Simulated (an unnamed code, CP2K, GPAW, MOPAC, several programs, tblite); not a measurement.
# Many methods on one cell: GePbS₂ (ordering on rocksalt)

An ordered 4-atom cell of GePbS₂ on the rocksalt lattice (R-3m), relaxed with r2SCAN in the unnamed code, was computed with several methods. The symmetry is R-3m (No. 166, trigonal); conventional cell a = 4.009 Å, c = 19.876 Å, 23.06 Å³ an atom. Ge has 6 S at 2.75 Å; Pb has 6 S at 2.95 Å; S has 3 Ge at 2.75 Å and 3 Pb at 2.95 Å. All values are calculated for a non-magnetic cell, which may be hypothetical.

```
Ge Pb S
1.0
     2.00470    1.15741    6.62524
    -2.00470    1.15741    6.62524
     0.00000   -2.31482    6.62524
Ge Pb S
1 1 2
Direct
  0.00000 0.00000 0.00000
  0.50000 0.50000 0.50000
  0.25894 0.25894 0.25894
  0.74106 0.74106 0.74106
```

Gaps and times are for a single point on this cell; volume and bulk modulus come from each method's own relaxation or energy curve at fixed shape, which is too stiff where a cell has free coordinates or axes. Times are rough, from shared hosts (Arm Neoverse V1), and each method has its own mesh and cell size. A double dagger marks a value from a curve with shape and coordinates held. PM6 (MOPAC), PM7 (MOPAC), GFN1-xTB (tblite), GFN2-xTB (tblite) treat a cluster of cells at its zone centre, which samples few k points: where these miss a band edge, the gap comes out too large for that reason alone. Gaps from k meshes are read at a limited set of points (mesh, symmetry points, PBE's band edges), so each method's own least gap may be somewhat smaller. xTB and the PM methods were fitted mostly to molecules, and can miss a solid's gap by electronvolts. Minimal bases can be far off for gaps. Curves at held shape can't give the bulk modulus of a layered or molecular crystal, so none is listed. GLLB-SC's gap includes the derivative discontinuity. d marks a direct gap, i an indirect one (no mark: not told apart), a dash a value that wasn't computed or didn't pass its checks.

| method | kind | gap (eV) | own volume (Å³/atom) | bulk modulus (GPa) | atoms computed | processor time |
| --- | --- | --- | --- | --- | --- | --- |
| light PBE (260 eV and a coarse mesh) | light plane-wave | 0.14 d | – | – | 4 | 1.9 s |
| PBE/single zeta (GPAW) | small basis | 0.07 d | – | – | 4 | – |
| GFN1-xTB (tblite) | tight binding | 0.28 | – | – | 108 | – |
| PBE | semilocal | 0.11 d | 23.49 | – | 4 | 10 s |
| GFN2-xTB (tblite) | tight binding | 1.69 | – | – | 108 | – |
| PBE/SZV (CP2K) | small basis | 0.19 d | 21.90‡ | – | 4 | – |
| PM7 (MOPAC) | semi-empirical | 5.53 | – | – | 108 | – |
| r2SCAN | semilocal | 0.28 d | 23.06 | – | 4 | 28 s |
| PBE/DZVP (CP2K) | small basis | 0.10 d | 23.52‡ | – | 4 | – |
| PM6 (MOPAC) | semi-empirical | 3.85 | – | – | 108 | – |
| GLLB-SC (GPAW) | model potential | 0.57 | – | – | 4 | – |

Against r2SCAN (0.28 eV) and with closed or daggered gaps left aside, the nearest gap at the points sampled is that of GFN1-xTB (tblite) (0.00 eV) and the farthest that of PM7 (MOPAC) (+5.25 eV). r2SCAN is only a yardstick of convenience: semilocal gaps usually lie below measured ones, which GLLB-SC and hybrids aim to mend.

Volumes against r2SCAN's: PBE +1.9 %.

Spin-orbit coupling is left out; in compounds of Pb, Bi, Tl or Hg it can lower a gap by up to about 1 eV, split its edges or invert the bands.
